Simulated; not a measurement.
Cu Kα1 powder pattern (kinematic, no thermal factors).
2θ (°) (relative intensity): 17.28 (35), 22.96 (56), 24.57 (100), 26.05 (41), 28.89 (48), 32.70 (21), 33.88 (40), 34.98 (6), 35.00 (52), 37.22 (50), 42.26 (18), 42.28 (16), 44.13 (3), 46.92 (21), 47.80 (8), 48.63 (16), 50.32 (10), 50.37 (9), 52.86 (12), 53.59 (5), 53.67 (23), 54.45 (21), 55.99 (18), 56.04 (15), 59.05 (12), 59.84 (5), 59.86 (21), 63.46 (2), 64.21 (4), 64.97 (10), 66.38 (3), 68.43 (3), 68.53 (6), 69.23 (3), 71.25 (7), 71.29 (3), 73.24 (4), 73.34 (2), 73.94 (7), 74.01 (4), 74.67 (8), 76.02 (3), 78.03 (3), 78.57 (4), 78.62 (10), 78.69 (7), 79.32 (2), 79.33 (5), 80.66 (10), 82.54 (3), 83.17 (4), 83.91 (3), 83.92 (5), 85.09 (1), 85.20 (2), 87.10 (4), 88.46 (5), 89.64 (3), 89.74 (2)

The pattern is computed from a structure relaxed with DFT PBE, scalar-relativistic, plane waves, PAW, and for the lanthanide a 4f-in-core norm-conserving potential. No spin polarisation. Its elements are F, Na, Sm.

Task: Give the structure.

Result: Na3SmF.
Space group P4mm (No. 99). a = 3.870 Å, b = 3.870 Å, c = 10.253 Å, α = 90.00°, β = 90.00°, γ = 90.00°
| atom | site | symmetry | x | y | z |
| --- | --- | --- | --- | --- | --- |
| Na | 1b | 4mm | 0.5000 | 0.5000 | 0.0896 |
| Na | 2c | 2mm. | 0.5000 | 0.0000 | 0.7494 |
| Sm | 1b | 4mm | 0.5000 | 0.5000 | 0.4333 |
| F | 1a | 4mm | 0.0000 | 0.0000 | 0.8595 |

A pattern alone doesn't exclude other cells with like lines; this is the one computed.

The cell was found from a structure generator's guess, not taken from experiment.

The lanthanide is trivalent by construction, without f bands, f moments or other valences.

Wall times with 5 atoms in the input, where recorded: PBE single point, 2.4 min; PBE cell relaxation, 4.2 min. They ran on one thread of Arm Neoverse V2. Launch command: `dft run input.yaml --threads 1 --pin off --max-ram 2560MiB --backend cpu --events-out ev --progress --plain --runs-dir out`. The times give a sense of scale, and aren't a controlled comparison. The hosts were shared with other jobs. The program was a development build.
